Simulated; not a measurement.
Two states of MnGeF₆

```yaml
crystal:
  lattice:
    - [2.57383, 4.44132, -0.07693]
    - [-2.52978, 4.41589, 0.03190]
    - [-0.10948, -2.97505, 4.59472]
  atoms:
    - { symbol: Ge, position: [0.94074, 0.02761, 0.95683] }
    - { symbol: Mn, position: [0.55605, 0.49394, 0.54483] }
    - { symbol: F, position: [0.35098, 0.85568, 0.26003] }
    - { symbol: F, position: [0.97824, 0.37085, 0.20869] }
    - { symbol: F, position: [0.82114, 0.01525, 0.29927] }
    - { symbol: F, position: [0.57127, 0.22496, 0.71484] }
    - { symbol: F, position: [0.92387, 0.62462, 0.68056] }
    - { symbol: F, position: [0.16931, 0.98800, 0.72272] }
```

Level: PBE, with U = 6.68 eV and J = 0.68 eV on Mn d (all-electron-ortho-atomic projectors); 420 eV; 4×4×4 (shifted by 0.5, 0, 0.5 steps) mesh; cold occupations (width 0.0122 eV); the program, fixed geometry.

State A: Mn2 up (collinear spin). State B: no moments (no spin polarisation).

Q: Compare the two self-consistent states.

A: State A is lower by 731.9 meV an atom at zero smearing.

```json
{"state": "A", "free energy (meV/atom)": "0.0", "largest moment in a small sphere (μB)": "4.05", "net moment (μB/cell)": "5.00", "gap on mesh (eV)": "2.15", "pressure (GPa)": "0.2", "largest force (eV/Å)": "4.52"}
{"state": "B", "free energy (meV/atom)": "731.9", "largest moment in a small sphere (μB)": "0.00", "net moment (μB/cell)": "0.00", "gap on mesh (eV)": "metal", "pressure (GPa)": "-3.7", "largest force (eV/Å)": "4.45"}
```

Origin: a cell with some sites substituted, so it need not be a known compound. Caveats: an odd or shifted mesh can miss the band edges, so this level's true gap may be smaller; atoms or cell far from equilibrium; odd electron count without spin polarisation, so a magnetic state may lie lower; the Fermi level lies in a narrow band between gaps, which spin or distortion may split; the k mesh is coarse if the cell is a metal.

Cost: of two timed runs behind this (inputs of 8 atoms), the shorter took 2 min of wall time and the longer 2.5 min, on one thread (processor not recorded). The program was a development build.
